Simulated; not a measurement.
# Si chain started as a strip of triangles: one chain at several levels of theory

How many channels does the Si chain started as a strip of triangles carry, and how sure is the answer?

Method: DFT PBE, plane waves, PAW; relaxation of a chain's period, in the first sound run; inputs show where later runs differ.

## 1. Starting point

The cell holds 2 atoms: 2 Si. Cell: a = 9.000 Å, b = 7.500 Å, c = 2.172 Å, α = 90.0°, β = 90.0°, γ = 90.0°. Vacuum lies along a and b. The structure's axis is c.

## 2. Relaxation of atoms and period, level PBE, cutoff 420 eV

Band widths follow the bond lengths, so the chain is relaxed first. The atoms and the third cell vector are free; the box across stays fixed as vacuum. Moments are seeded so that a magnetic state can form if it lies lower. A Fermi-Dirac smearing is set since the result may be a metal. The pressure printed is a third of the stress's trace over the whole box, vacuum included; only the stress along the axis is relaxed.

Contents of input.yaml:

```yaml
crystal:
  lattice:
    - [9.0, 0.0, 0.0]
    - [0.0, 7.5, 0.0]
    - [0.0, 0.0, 2.17227]
  atoms:
    - { symbol: Si, position: [0.396893333, 0.5, 0.0], spin: 0.3 }
    - { symbol: Si, position: [0.603106667, 0.5, 0.5], spin: 0.3 }
magnetization:
  spin_polarized: true
kpoints:
  mp_grid: { grid: [1, 1, 37] }
scf:
  occupations: { method: fermi_dirac, width: 0.05 }
hamiltonian:
  xc: pbe
relax:
  cell: { fix: [a, b, alpha, beta, gamma] }
  max_steps: 60
```

Started as:

```bash
$ dft run input.yaml --threads 4 --pin off --max-ram 8192MiB --backend cpu --events-out ev --progress --plain --runs-dir out
```

Numbers of over 12 decimals in the logs are rounded to 6 here.

What it wrote:

```text
Engine: dft, aarch64-unknown-linux-gnu
Pseudopotentials: kind: paw
Pseudopotential: Si, paw, valence charge 4, recommended cutoff 420 eV (normal), Si.paw
Functional definition: PBE
  parameter kappa = 0.804
  parameter beta = 0.066725
  exchange = pbe_x(kappa = kappa, mu = beta*pi^2/3)
  correlation = pbe_c(beta = beta)
Crystal: 2 atoms, lattice volume = 146.628 Å³
Basis set: ecut = 420 eV, 2909 PW (Γ), exchange–correlation on 128×108×30 points (8 copies of the dense FFT grid, shifted against one another)
Bands: 9, of which v1, the nominal top of the filled ones, is band 4 counted from 1 (3 counted from 0)
Symmetry: 8 space group operations
Space group: Pmma (ITA 51), of the structure as read, at distance tolerance 5.3e-5 Å
Magnetic group: BNS 51.289 (UNI 387), of the structure as read, at distance tolerance 5.3e-5 Å
k-points: 19 of 37
Non-local potential: Si, projectors of the file, l = 0: 2, l = 1: 2, l = 2: 2
PAW form: soft (Blöchl's): semilocal exchange-correlation on the pseudo side does not see the compensation charge
PAW one-centre angular grid: Si, 110 points (default); XC on 64 Gauss nodes
Initial density: superposition of atomic densities (neutral atoms: chi_scale 0, normalization atom)
Starting moments: Σ|m| = 0.6 μB on 2 of 2 sites
Initial wavefunctions: pseudopotential atomic-orbital guess
Functional: x = pbe(κ = 0.804, μ = 0.219515), c = pbe(β = 0.066725)
SCF iter   1: F=—  HF=-1269.097191 eV  |F-HF|=—  |Δ(HF+E_count)|=         —  Δρ=1.73e-2 (↑1.38e-2 ↓1.73e-2)  dr2=3.51e0  dr2_m=2.03e-2  M=0.104 μB ∫|m|=0.105 μB  β_m=0.30  ethr=3.10e-3  ⟨swp⟩=7.7  Hψ=3484  notcnv=0
preconditioner: auto → LDOS  [metal: Δε(μ)=0.108 eV  Ē_g=8.482 eV  σ=0.050 eV  W_gap=0.45  n_scr=16 (ndim 8)  ℏωp=7.8 eV  f_vac=0.482  D(μ)=1.07/eV (n_scr^D=8)]
spin=Collinear: LDOS preconditioning applied to the charge; magnetization (m = ρ↑ − ρ↓) channel mixes plain (no charge-response kernel on spin).
SCF iter   2: F=—  HF=-1268.252641 eV  |F-HF|=—  |Δ(HF+E_count)|=   8.45e-1  Δρ=9.51e-3 (↑7.00e-3 ↓9.51e-3)  dr2=9.98e-1  dr2_m=6.00e-3  M=0.198 μB ∫|m|=0.198 μB  β_m=0.30  ethr=3.10e-3  ⟨swp⟩=3.4  Hψ=1070  notcnv=0  defer=5
SCF iter   3: F=—  HF=-1267.939171 eV  |F-HF|=—  |Δ(HF+E_count)|=   3.13e-1  Δρ=3.59e-3 (↑3.04e-3 ↓3.59e-3)  dr2=8.83e-2  dr2_m=3.60e-3  M=0.206 μB ∫|m|=0.206 μB  β_m=0.30  ethr=3.10e-3  ⟨swp⟩=3.4  Hψ=864  notcnv=0  defer=5
SCF iter   4: F=—  HF=-1267.934564 eV  |F-HF|=—  |Δ(HF+E_count)|=   4.61e-3  Δρ=2.11e-3 (↑1.50e-3 ↓2.11e-3)  dr2=1.82e-2  dr2_m=2.67e-3  M=0.165 μB ∫|m|=0.165 μB  β_m=0.30  ethr=1.10e-3  ⟨swp⟩=3.2  Hψ=794  notcnv=0  defer=7
SCF iter   5: F=—  HF=-1267.935781 eV  |F-HF|=—  |Δ(HF+E_count)|=   1.22e-3  Δρ=1.45e-3 (↑1.45e-3 ↓1.39e-3)  dr2=5.07e-3  dr2_m=1.55e-3  M=0.152 μB ∫|m|=0.152 μB  β_m=0.30  ethr=2.27e-4  ⟨swp⟩=3.0  Hψ=706  notcnv=0  defer=8
SCF iter   6: F=—  HF=-1267.939290 eV  |F-HF|=—  |Δ(HF+E_count)|=   3.51e-3  Δρ=8.12e-4 (↑8.12e-4 ↓8.09e-4)  dr2=2.74e-4  dr2_m=8.33e-4  M=0.146 μB ∫|m|=0.146 μB  β_m=0.30  ethr=6.34e-5  ⟨swp⟩=2.3  Hψ=612  notcnv=0  defer=8
SCF iter   7: F=—  HF=-1267.939941 eV  |F-HF|=—  |Δ(HF+E_count)|=   6.51e-4  Δρ=6.44e-4 (↑6.35e-4 ↓6.44e-4)  dr2=6.76e-5  dr2_m=5.28e-4  M=0.135 μB ∫|m|=0.135 μB  β_m=0.30  ethr=3.42e-6  ⟨swp⟩=2.6  Hψ=522  notcnv=0  defer=8
Mixer restart at iter 7: flushing history
spin-set hold released at iteration 7 (site moments contracting): the magnetisation degrees of freedom join the quasi-Newton model from the next iteration; the mixer history was flushed
SCF iter   8: F=—  HF=-1267.940406 eV  |F-HF|=—  |Δ(HF+E_count)|=   4.65e-4  Δρ=5.04e-4 (↑5.04e-4 ↓5.03e-4)  dr2=3.75e-5  dr2_m=3.29e-4  M=0.126 μB ∫|m|=0.126 μB  β_m=0.61  ethr=8.45e-7  ⟨swp⟩=1.8  Hψ=419  notcnv=0  defer=8
SCF iter   9: F=—  HF=-1267.941240 eV  |F-HF|=—  |Δ(HF+E_count)|=   8.34e-4  Δρ=1.36e-4 (↑1.32e-4 ↓1.36e-4)  dr2=2.46e-6  dr2_m=2.39e-5  M=0.092 μB ∫|m|=0.093 μB  β_m=0.82  ethr=4.68e-7  ⟨swp⟩=2.1  Hψ=603  notcnv=0  defer=8
SCF iter  10: F=—  HF=-1267.941393 eV  |F-HF|=—  |Δ(HF+E_count)|=   1.54e-4  Δρ=9.36e-5 (↑8.86e-5 ↓9.36e-5)  dr2=7.78e-7  dr2_m=1.11e-5  M=0.071 μB ∫|m|=0.072 μB  β_m=0.91  ethr=3.07e-8  ⟨swp⟩=3.5  Hψ=677  notcnv=0  defer=8
SCF iter  11: F=—  HF=-1267.941592 eV  |F-HF|=—  |Δ(HF+E_count)|=   1.99e-4  Δρ=4.70e-5 (↑4.70e-5 ↓3.68e-5)  dr2=1.14e-6  dr2_m=2.23e-6  M=0.032 μB ∫|m|=0.033 μB  β_m=0.96  ethr=9.72e-9  ⟨swp⟩=4.4  Hψ=814  notcnv=0  defer=8
SCF iter  12: F=—  HF=-1267.941641 eV  |F-HF|=—  |Δ(HF+E_count)|=   4.87e-5  Δρ=1.87e-5 (↑1.87e-5 ↓1.58e-5)  dr2=2.38e-6  dr2_m=2.48e-7  M=0.010 μB ∫|m|=0.010 μB  β_m=0.87  ethr=9.72e-9  ⟨swp⟩=4.5  Hψ=795  notcnv=0  defer=8
SCF iter  13: F=—  HF=-1267.941645 eV  |F-HF|=—  |Δ(HF+E_count)|=   4.44e-6  Δρ=5.98e-6 (↑4.94e-6 ↓5.98e-6)  dr2=1.64e-7  dr2_m=2.14e-8  M=0.003 μB ∫|m|=0.003 μB  β_m=0.89  ethr=9.72e-9  ⟨swp⟩=3.3  Hψ=638  notcnv=0  defer=8
SCF iter  14: F=—  HF=-1267.941646 eV  |F-HF|=—  |Δ(HF+E_count)|=   3.76e-7  Δρ=1.19e-6 (↑1.05e-6 ↓1.19e-6)  dr2=1.47e-8  dr2_m=6.00e-10  M=0.000 μB ∫|m|=0.000 μB  β_m=0.94  ethr=1.25e-9  ⟨swp⟩=5.2  Hψ=1133  notcnv=0
SCF iter  15: F=—  HF=-1267.941646 eV  |F-HF|=—  |Δ(HF+E_count)|=   9.42e-9  Δρ=2.78e-7 (↑2.78e-7 ↓2.43e-7)  dr2=3.87e-10  dr2_m=2.07e-11  M=0.000 μB ∫|m|=0.000 μB  β_m=0.97  ethr=1.84e-10  ⟨swp⟩=4.1  Hψ=953  notcnv=0
SCF iter  16: F=-1267.941646 eV  HF=-1267.941646 eV  |F-HF|=6.59e-12  |Δ(HF+E_count)|=  1.45e-10  Δρ=4.82e-8 (↑4.82e-8 ↓4.38e-8)  dr2=2.74e-11  dr2_m=8.07e-13  M=0.000 μB ∫|m|=0.000 μB  ethr=4.83e-12  ⟨swp⟩=2.5  Hψ=688  notcnv=0
WARN: the starting moments were not kept: the SCF closed with an absolute magnetisation of 1.8e-5 μB, where they sum to 0.6 μB in size (2 sites). That is at most 0.1 of that sum. Measured as dr2_m measures the in/out step, that magnetisation stands 3.1e-11 eV from none, at or under the dr2_threshold of 1.0e-7 eV: it is no larger than a step whose dr2_m would equal this threshold. The system may hold no moment; this S [...]
SCF 1 converged in 16 iterations: F = -1267.941646 eV  dr2 = 2.74e-11
  greatest PAW one-centre occupation: 0.700 electrons in one spin orbital (limit 2), on the Si atom at site 1 (counted from 0), in its partial waves of l = 0
relax step   1: F+E_penalty+E_count = -1267.94164556 eV  Δ(F+E_penalty+E_count) = +0.000e0 eV  max|allowed force component| = 4.525e0 eV/Å  Δτ_max = 0.0000 Å  P = +7.467 GPa  Ω = 146.628 Å³  fix = [a, b, alpha, beta, gamma]  reactions: a +9.040, b +0.166 GPa  (16 SCF iters, dr2 threshold 1.00e-7 eV, accepted)
Crystal: 2 atoms, lattice volume = 153.364 Å³
[...]
relax step   5: F+E_penalty+E_count = -1269.07069280 eV  Δ(F+E_penalty+E_count) = -1.243e-2 eV  max|allowed force component| = 2.331e-1 eV/Å  Δτ_max = 0.0012 Å  P = +0.161 GPa  Ω = 164.554 Å³  energy of the carried Pulay correction = -7.862e-4 eV  fix = [a, b, alpha, beta, gamma]  reactions: a -0.733, b +0.167 GPa  (9 SCF iters, dr2 threshold 2.00e-7 eV, accepted)
[...]
relax step   6: F+E_penalty+E_count = -1269.09011064 eV  Δ(F+E_penalty+E_count) = -1.942e-2 eV  max|allowed force component| = 2.226e-1 eV/Å  Δτ_max = 0.0097 Å  P = -0.060 GPa  Ω = 167.267 Å³  energy of the carried Pulay correction = -8.974e-4 eV  fix = [a, b, alpha, beta, gamma]  reactions: a -0.703, b +0.157 GPa  (7 SCF iters, dr2 threshold 2.00e-7 eV, accepted)
[...]
relax step   7: F+E_penalty+E_count = -1269.08900124 eV  Δ(F+E_penalty+E_count) = +1.109e-3 eV  max|allowed force component| = 1.448e-1 eV/Å  Δτ_max = 0.0192 Å  P = -0.171 GPa  Ω = 169.637 Å³  energy of the carried Pulay correction = -9.930e-4 eV  fix = [a, b, alpha, beta, gamma]  (7 SCF iters, dr2 threshold 2.00e-7 eV, rejected (line search))
[...]
relax step   8: F+E_penalty+E_count = -1269.09362647 eV  Δ(F+E_penalty+E_count) = -3.516e-3 eV  max|allowed force component| = 1.381e-2 eV/Å  Δτ_max = 0.0111 Å  P = -0.055 GPa  Ω = 168.147 Å³  energy of the carried Pulay correction = -9.331e-4 eV  fix = [a, b, alpha, beta, gamma]  reactions: a -0.277, b +0.152 GPa  (8 SCF iters, accepted)
[...]
relax step   9: F+E_penalty+E_count = -1269.09364923 eV  Δ(F+E_penalty+E_count) = -2.276e-5 eV  max|allowed force component| = 1.323e-3 eV/Å  Δτ_max = 0.0006 Å  P = -0.036 GPa  Ω = 168.077 Å³  energy of the carried Pulay correction = -9.303e-4 eV  fix = [a, b, alpha, beta, gamma]  reactions: a -0.252, b +0.152 GPa  (6 SCF iters, dr2 threshold 1.19e-8 eV, accepted)
Basis set: ecut = 420 eV, 3291 PW (Γ), exchange–correlation on 128×108×36 points (8 copies of the dense FFT grid, shifted against one another)
Initial wavefunctions: pseudopotential atomic-orbital guess (no wavefunctions were taken with the density)
iter 1 solved again at ethr=3.89e-6 eV; its pass at ethr=3.10e-3 eV (dr2=3.11e-4 eV) is discarded
SCF iter   1: F=—  HF=-1269.097560 eV  |F-HF|=—  |Δ(HF+E_count)|=         —  Δρ=6.19e-5 (↑6.19e-5 ↓6.19e-5)  dr2=2.37e-6  dr2_m=2.26e-12  M=-0.000 μB ∫|m|=0.000 μB  β_m=0.30  ethr=3.89e-6  ⟨swp⟩=2.8  Hψ=4196  notcnv=0
eigensolver tolerance schedule: the retry pair's looser diagonalisation over-reported the residual by 130.61 of it (diagonalisation noise at 0.20 of the residual, at the tolerance the schedule requests for it); recorded, not acted on — ethr = c·dr2/N_el stays at c = 1.0e-1
preconditioner: auto → none  [insulator: Δε(μ)=0.239 eV  Ē_g=8.044 eV  σ=0.050 eV  W_gap=0.83  n_scr=14 (ndim 8)  ℏωp=8.1 eV  f_vac=0.520  D(μ)=0.44/eV (n_scr^D=0)  ε∞_Penn≈2.0]
SCF iter   2: F=—  HF=-1269.097572 eV  |F-HF|=—  |Δ(HF+E_count)|=   1.18e-5  Δρ=4.36e-5 (↑4.36e-5 ↓4.36e-5)  dr2=1.16e-6  dr2_m=1.48e-12  M=-0.000 μB ∫|m|=0.000 μB  β_m=0.65  ethr=2.96e-8  ⟨swp⟩=2.3  Hψ=490  notcnv=0
SCF iter   3: F=—  HF=-1269.097584 eV  |F-HF|=—  |Δ(HF+E_count)|=   1.27e-5  Δρ=7.84e-7 (↑7.84e-7 ↓7.84e-7)  dr2=1.79e-9  dr2_m=6.65e-14  M=-0.000 μB ∫|m|=0.000 μB  β_m=0.65  ethr=1.46e-8  ⟨swp⟩=2.0  Hψ=572  notcnv=0
SCF iter   4: F=—  HF=-1269.097585 eV  |F-HF|=—  |Δ(HF+E_count)|=   6.68e-8  Δρ=2.16e-7 (↑2.16e-7 ↓2.13e-7)  dr2=2.64e-10  dr2_m=2.36e-14  M=-0.000 μB ∫|m|=0.000 μB  β_m=0.64  ethr=2.24e-11  ⟨swp⟩=3.2  Hψ=594  notcnv=0
SCF iter   5: F=—  HF=-1269.097585 eV  |F-HF|=—  |Δ(HF+E_count)|=  1.61e-11  Δρ=8.21e-8 (↑8.10e-8 ↓8.21e-8)  dr2=3.63e-11  dr2_m=9.05e-15  M=-0.000 μB ∫|m|=0.000 μB  β_m=0.63  ethr=3.30e-12  ⟨swp⟩=2.7  Hψ=472  notcnv=0
SCF iter   6: F=-1269.097585 eV  HF=-1269.097585 eV  |F-HF|=2.05e-12  |Δ(HF+E_count)|=  1.68e-11  Δρ=3.69e-8 (↑3.65e-8 ↓3.69e-8)  dr2=6.63e-12  dr2_m=3.20e-15  M=-0.000 μB ∫|m|=0.000 μB  ethr=1.00e-12  ⟨swp⟩=5.8  Hψ=1163  notcnv=0
the starting moments were not kept: the SCF closed with an absolute magnetisation of 9.0e-8 μB, where they sum to 0.6 μB in size (2 sites). That is at most 0.1 of that sum. Measured as dr2_m measures the in/out step, that magnetisation stands 1.0e-15 eV from none, at or under the dr2_threshold of 2.0e-11 eV: it is no larger than a step whose dr2_m would equal this threshold.
SCF 10 converged in 6 iterations: F = -1269.097585 eV  dr2 = 6.63e-12
relax step  10: F+E_penalty+E_count = -1269.09758456 eV  Δ(F+E_penalty+E_count) = -3.935e-3 eV  max|allowed force component| = 2.611e-3 eV/Å  Δτ_max = 0.0000 Å  P = -0.014 GPa  Ω = 168.077 Å³  fix = [a, b, alpha, beta, gamma]  reactions: a -0.245, b +0.160 GPa  stress off target by 4.16e-2 GPa on what of the cell is left free  SCF on the basis re-selected at this cell (its energy is not comparable with the rows above)  (6 SCF iters)
basis re-selected at this cell: Δ(F+E_penalty+E_count) = -3.935e-3 eV, ΔP = +0.022 GPa vs the last step (what re-selecting the basis moved, of the pressure what is left beyond the Pulay correction that the steps carried, after the strain that the cell walked since its last selection, with what the two solves' SCF thresholds leave and, on support functions, any second-order correction that the steps lacked; it is no measure of the basis error at this ecutwfc). The dense FFT grid was sized anew with the basis: this SCF ran on 64×54×18 points, the steps before it on 64×54×15, so part of this shift can come from that change (see relax.cell in the input reference). [rest of the remark cut]
SCF converged after 6 iterations
Magnetization: -0.0000 μB (4.0000 up, 4.0000 down)
Absolute magnetization: 0.0000 μB (∫|ρ↑−ρ↓|, with the PAW one-centre terms)
Spin contamination: 0.0000 ħ² per cell (⟨S²⟩ above its minimum at these occupations)
Per-site moments (μB) at R_I (Å): [(-7.107191877510651e-9, 1.000628), (-7.107191880111665e-9, 1.000628)]
Free energy (F): -1269.097585 eV
Harris-Foulkes:  -1269.097585 eV  (|F-HF|=2.05e-12)
Internal energy: -1269.093005 eV  (E = F + TS)
E sigma→0 (E₀):  -1269.095295 eV
Entropy (-TS):   -0.004580 eV (-2.290 meV/atom)
Fermi energy:    -1.769487 eV
--- Per-component energies (eV) ---
  E_band       = -51.698951
  E_kinetic    = 75.666023
  E_local      = -416.542393  (includes V_loc(G=0)·N_el)
  E_nonlocal   = 52.657109
  E_hartree    = 165.036424
  E_xc         = -107.958761
  E_vxc        = -89.884785  (∫ρ·V_xc dr)
  E_paw        = -1024.231000  (= ΣΔE_a)
  E_vpaw       = -3.667740  (= ΣTr[D̂ρ^β])
  E_aug_tail   = 0.000015  (compensation charges beyond the density's cutoff)
  E_ewald      = -13.720422
  E_smearing   = -0.004580  (= −TS)
  E_closure    = 0.000000  (closes the sum)
  Σ components = -1269.097585   (vs F -1269.097585, Δ=0.00e0)
--- Forces (eV/Å), atoms counted from 1 ---
  atom   1  Si     0.00261088     0.00000000     0.00000000
  atom   2  Si    -0.00261088     0.00000000     0.00000000
  max |Σ_I F_I| component: 0.00e0 eV/Å
--- Stress (GPa, compression-positive) ---
       -0.244598       0.000000       0.000000
        0.000000       0.159696       0.000000
        0.000000       0.000000       0.041625
  P = ⅓ Tr σ = -0.0144 GPa (-0.144 kbar)
--- Relaxed structure (9 steps of the walk, 8 accepted, 1 SCFs on fresh bases) ---
  F+E_penalty+E_count = -1269.09758456 eV   max|allowed force component| = 2.611e-3 eV/Å   (the final SCF, on the basis selected at the relaxed cell)
  cell:  # Å, volume = 168.0775 Å³
    - [9.0, 0.0, 0.0]
    - [0.0, 7.5, 0.0]
    - [0.0, 0.0, 2.490037]
  atoms:
    - { symbol: Si, position: [0.384340, 0.5, 0.0] }
    - { symbol: Si, position: [0.615660, 0.5, 0.5] }
```

The job ended after 13 s (4 threads of Arm Neoverse V1, shared host; peak memory 0.41 GiB; 47 s of CPU time).

Step by step:

```tsv
step	energy less that of the first step (eV)	largest force component (eV/Å)	pressure (GPa)	volume (Å³)
1	0.0000	4.5247	7.47	146.63
2	-0.8030	1.9973	3.35	153.36
3	-1.0746	0.5584	1.15	158.86
4	-1.1166	0.0427	0.29	162.44
5	-1.1290	0.2331	0.16	164.55
6	-1.1485	0.2226	-0.06	167.27
7	-1.1474	0.1448	-0.17	169.64
8	-1.1520	0.0138	-0.06	168.15
9	-1.1520	0.0013	-0.04	168.08
10*	-1.1559	0.0026	-0.01	168.08
```

Relaxation steps marked * repeat the geometry before them on a plane-wave basis chosen anew for their cell, so energy and pressure can jump there. Relaxation step 7 was tried and not accepted.

The run keeps the 8 symmetry operations that it works with, so distortions that break them were not tested.

```tsv
cell as run	before	after	change
c (Å)	2.172	2.490	+14.6 %
```

The atoms that moved most (Å, along periodic axes as changes of fractional coordinates times the final cell, across vacuum about the mean position):

```tsv
atom	dx	dy	dz	length
Si1	-0.113	0.000	0.000	0.113
Si2	0.113	0.000	0.000	0.113
```

Final coordinates:

```cif
data_structure
_symmetry_space_group_name_H-M 'P 1'
_symmetry_Int_Tables_number 1
_cell_length_a 9.0000
_cell_length_b 7.5000
_cell_length_c 2.4900
_cell_angle_alpha 90.000
_cell_angle_beta 90.000
_cell_angle_gamma 90.000
_cell_volume 168.08
loop_
_atom_site_label
_atom_site_type_symbol
_atom_site_fract_x
_atom_site_fract_y
_atom_site_fract_z
_atom_site_occupancy
Si1 Si 0.38434 0.50000 0.00000 1
Si2 Si 0.61566 0.50000 0.50000 1
```

This step gave:

```yaml
energy_at_zero_smearing: -1269.0953 eV
cell_length_along_the_wire: 2.490 Å
```

The cell's length comes to 2.490 Å with no moment. That is +15 % against the start, more than a small adjustment.

The cell grew by 14.6 % in its periodic edges. First to last step the energy falls by 1.156 eV, across changes of basis; the largest move, 0.11 Å, is that of Si1 and 1 other atom alike.

(Part 1 of 4 ends here.)

[Logs are printed without paths, hosts, clocks, repeated set-up lines and the standing remarks that a program may print on its own settings, such as how far it seeks lower states.]

[Hosts, paths, dates, database ids (printed as entryN), source tags and the programs' standing remarks are cut or masked in the printed files.]
